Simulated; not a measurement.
## Si, before and after

Recipe of this trial structure of Si: 5-connected net of one element (I4/mmm, No. 139). Its size is a rough estimate.

start.xyz

```xyz
2
Lattice="-1.5863 1.5863 2.7327 1.5863 -1.5863 2.7327 1.5863 1.5863 -2.7327" Properties=species:S:1:pos:R:3 pbc="T T T"
Si    0.0000    0.0000    1.5954
Si    0.0000    0.0000    3.8700
```

Method: DFT PBE, scalar-relativistic, plane waves, PAW. Cutoff 420 eV, Gaussian smearing, Γ-centred meshes. Cell and atoms relax first on a coarse mesh and then on a finer one. In between, the cell is made exact in the group found at 0.06 Å. In metals the finer mesh still leaves noise of several meV/atom or more. The steps can't lower the symmetry of their start. No spin polarisation.

end.xyz

```xyz
2
Lattice="-1.6889 1.6889 3.0899 1.6889 -1.6889 3.0899 1.6889 1.6889 -3.0899" Properties=species:S:1:pos:R:3 pbc="T T T"
Si    0.0000    0.0000    1.9070
Si    0.0000    0.0000    4.2729
```

The symmetry stays I4/mmm (No. 139). The volume per atom grows by 28.2 %, from 13.8 to 17.6 Å³. The shortest distance goes from 2.27 Å (Si–Si) to 2.37 Å (Si–Si). The energy falls by about 0.37 eV/atom (the start's value is from the coarse mesh).

```
Volume per atom                             : 17.63 Å³
Density                                     : 2.65 g/cm³
Energy over the standard state              : +0.28 eV/atom
Gap on the 22×22×22 mesh of the 2-atom cell : 0 eV (a metal)
```

Energies count from the standard state of Si at the same level. So it is a metastable form at best.

The last run used Gaussian smearing of 0.10 eV. A structure relaxed within its symmetry needn't be a true minimum. In all, the 3 runs took 76 s on 1 thread of Arm Neoverse V1, with other jobs on the host. Another cell of Si relaxed alike, in P6_3/mmc, lies 284 meV/atom lower, so this cell isn't the stable form at this level.
